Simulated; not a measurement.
# Equation of state of nickel, hcp

All numbers below come from DFT, LDA (PW92), plane waves (420 eV) with PAW, scalar-relativistic. (PAW data from PBE, frozen cores regenerated.)

The cell is scaled uniformly from the relaxed one, with fractional coordinates and shape fixed. Energies are extrapolated to zero smearing, pressures are those at the given smearing. Magnetic state: spin not included. Spin polarisation is off; a magnetic state may lie lower.

| V (Å³/atom) | E − E₀ (meV/atom) | P (GPa) |
| --- | --- | --- |
| 8.839 | 142.3 | 44.11 |
| 9.240 | 56.9 | 25.85 |
| 9.642 | 12.3 | 11.40 |
| 10.044 | 0.0 | -0.04 |
| 10.446 | 13.2 | -9.09 |
| 10.848 | 46.6 | -16.25 |
| 11.249 | 95.9 | -21.88 |

Q: Fit a third-order Birch-Murnaghan equation.

A: V₀ = 10.02 Å³/atom, B₀ = 256 GPa, B₀′ = 4.8.

Cost: 7 timed runs behind this (inputs of 2 atoms) took 1.4 to 2.3 s of wall time each (median 1.6 s), on 2 threads of Arm Neoverse V2. The hosts were shared, and the program was a development build.
